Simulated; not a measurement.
**Is this MgZn2O3 stable against decomposition?**

These are results of DFT PBE, scalar-relativistic, plane waves, PAW, not measurements. All cells share a 420 eV cutoff and Γ-centred k meshes spaced at most about 0.3 Å⁻¹ (2π included). No spin polarisation.

The zero of energy is the elements' standard structures at the same level (O₂ as a molecule); no fitted shifts are applied.

All energies are static (0 K, no zero-point motion).

The competitors are the elements and 18 reference phases of this chemical system (from databases or known types, among them Mg15Zn, Mg2Zn, Mg2Zn11, Mg2ZnO3, Mg3Zn, Mg3ZnO4, Mg5Zn, MgO), relaxed at the same level; some compounds that the Crystallography Open Database lists (Mg21Zn25, Mg4Zn7) aren't among them, so the margin is a lower bound.

The candidate was reached from: Mg and Zn ordered on rock salt sites.

```xyz
6
Lattice="-1.5241 1.5241 6.4500 1.5241 -1.5241 6.4500 1.5241 1.5241 -6.4500" Properties=species:S:1:pos:R:3 pbc="T T T"
Mg    0.0000    0.0000    0.0000
Zn    0.0000    0.0000    4.2914
Zn    0.0000    0.0000    8.6086
O     0.0000    0.0000    6.4500
O     0.0000    0.0000   10.7665
O     0.0000    0.0000    2.1335
```

**Question.** Is it stable, and against what?

**Answer.** Not stable. Its formation energy is -1.746 eV/atom. The lowest competing mixture at this composition is this:

```tsv
phase	space group	source	share of atoms	ΔE_f (eV/atom)
MgO	Fm-3m (No. 225)	Materials Project	0.3333	-2.685
ZnO	P6_3mc (No. 186)	COD	0.6667	-1.424
```

The mixture lies at -1.844 eV/atom, and the candidate lies at least 98 meV/atom above it. The candidate matches no cell in the subsets of the Crystallography Open Database and the Materials Project at hand. Checks: no imaginary mode at Γ (other wave vectors untested).
